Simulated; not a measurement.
# Forms of Zn₄SeO₃: one energy to predict

Theory: DFT PBE, scalar-relativistic, plane waves, PAW. All cells share a 420 eV cutoff and Γ-centred k meshes spaced about 0.3 Å⁻¹ or finer (0.25 for metals, 2π included). No spin polarisation.

All energies are static (0 K, no zero-point motion). Rows are sorted by volume; energies count from the lowest form computed. Coordination counts O or Se atoms around Zn (for each partner element, those within 1.25 times its shortest distance or 1.15 times the sum of covalent radii, where it is the nearest in units of that sum or under 1.3).

| row | form | source | atoms | coordination | V (Å³/atom) | gap on mesh (eV) | ΔE (meV/atom) |
| --- | --- | --- | --- | --- | --- | --- | --- |
| 1 | I-42m | invented | 8 | Zn 4 | 14.5 | 0.48 | 14 |
| 2 | P6_3mc | invented | 16 | Zn 4 | 14.6 | 0.59 | 0 |
| 3 | P-43m | invented | 8 | Zn 4 | 14.6 | 0 | 50 |
| 4 | P3m1 | invented | 8 | Zn 4 | 14.7 | 0 | ? |
| 5 | P3m1 | invented | 8 | Zn 4 | 14.7 | 0 | 62 |

The cell of row 4:

```xyz
8
Lattice="3.4425 0.0000 0.0000 -1.7213 2.9813 0.0000 0.0000 0.0000 11.4588" Properties=species:S:1:pos:R:3 pbc="T T T"
Zn    0.0000    1.9875    5.2949
Zn    0.0000    0.0000    2.7373
Zn    1.7213    0.9938    7.8351
Zn    0.0000    1.9875   10.3768
Se    0.0000    0.0000    0.2189
O     0.0000    1.9875    3.2729
O     1.7213    0.9938    5.8467
O     0.0000    1.9875    8.4191
```

Question: Estimate the missing energy, and say where the row ranks.

Answer: 67 meV/atom, which puts it above row 5, the highest in the table. Counting O or Se atoms around Zn, row 4 and the lowest form (row 2) both have Zn 4.

An observed structure of this formula, if there is one, may be missing.

The k mesh leaves some 4 meV/atom of noise in the energy of each metallic cell. Kohn–Sham gaps at this level usually fall short of measured ones. The zero gap of P-43m, P3m1 at 14.7 Å³/atom may come from the functional, which often closes small gaps. Cells relaxed within their symmetry can be saddle points. Some types were kept out of the candidates beforehand, so the set may lack a known form.

Timing: 10 of the runs behind this (PBE cell relaxation; inputs of 8 to 16 atoms) took 27 s to 6.5 min of wall time each (median 69 s), on one thread of Intel Xeon at 2.5 GHz (Skylake/Cascade Lake). Launch command: `dft run input.yaml --threads 1 --pin off --max-ram 2560MiB --backend cpu --events-out ev --progress --plain --runs-dir out`. The hosts were shared, so the times are rough. The program was a development build.
